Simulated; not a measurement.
Method: DFT PBE, scalar-relativistic, plane waves, PAW. All cells share a 420 eV cutoff and Γ-centred k meshes spaced at most about 0.3 Å⁻¹ (about 0.25 or finer for metals, 2π included). Spin is collinear in cells that carry moments; the others ran without spin or lost their moments.

Each guess is relaxed in cell and atoms at zero pressure, on a coarse mesh first where it starts far from rest and then on a converged one. The steps can't lower the symmetry of the start, but it can rise. Energies are static (0 K, no zero-point motion).

Two unrelaxed guesses for InIrC4N4:

Guess 1. (collinear spin from parallel moments)

```
In Ir C N
1.0
     7.33199    0.00000    0.00000
     0.00000    7.33199    0.00000
     0.00000    0.00000    3.65226
In Ir C N
1 1 4 4
Cartesian
  3.6660 3.6660 0.0000
  0.0000 0.0000 0.0000
  1.3555 5.9765 0.0000
  5.9765 1.3555 0.0000
  1.3555 1.3555 0.0000
  5.9765 5.9765 0.0000
  2.1828 5.1492 0.0000
  5.1492 2.1828 0.0000
  2.1828 2.1828 0.0000
  5.1492 5.1492 0.0000
```

Guess 2. (collinear spin from parallel moments)

```
In Ir C N
1.0
     5.98654    0.00000    0.00000
     0.00000    5.98654    0.00000
     0.00000    0.00000    5.98654
In Ir C N
1 1 4 4
Direct
  0.50000 0.50000 0.50000
  0.00000 0.00000 0.00000
  0.18488 0.18488 0.18488
  0.18488 0.81512 0.81512
  0.81512 0.18488 0.81512
  0.81512 0.81512 0.18488
  0.29771 0.29771 0.29771
  0.29771 0.70229 0.70229
  0.70229 0.29771 0.70229
  0.70229 0.70229 0.29771
```

Question: Do they relax into the same structure? If not, which is lower?

Answer: No. Guess 1 ends lower, by 164 meV/atom. Guess 1: P4/mmm at 19.6 Å³/atom → P4/mmm at 18.2 Å³/atom; Guess 2: P-43m at 21.5 Å³/atom → P-43m at 21.8 Å³/atom. The shortest distance is 1.17 Å (C–N) in the end of guess 1 and 1.18 Å (C–N) in the end of guess 2. End of guess 1. Conventional cell: a = 7.451 Å, c = 3.285 Å. In has 4 N at 2.12 Å; around Ir lie 4 C at 1.97 Å; C has 1 N at 1.17 Å and 1 Ir at 1.97 Å; N is surrounded by 1 C at 1.17 Å and 1 In at 2.12 Å. End of guess 2. Conventional cell: a = 6.022 Å. In is surrounded by 4 N at 2.08 Å; Ir has 4 C at 1.95 Å; C has 1 N at 1.18 Å and 1 Ir at 1.95 Å; N is surrounded by 1 C at 1.18 Å and 1 In at 2.08 Å.

Cells without such a test can be saddle points. Shaken at random and relaxed again, the end of guess 1 falls into a cell with space group Immm (No. 71), 127 meV/atom lower and the lowest form computed, so it is a saddle point or a shallow minimum. Even the lowest of the cells shown lies +0.36 eV/atom against the elements. These runs have no spin–orbit coupling, which can matter for Ir. The magnetic state reached may not be the lowest. Some structure types and database cells were kept out of the candidates from the start, so a known form may be missing.
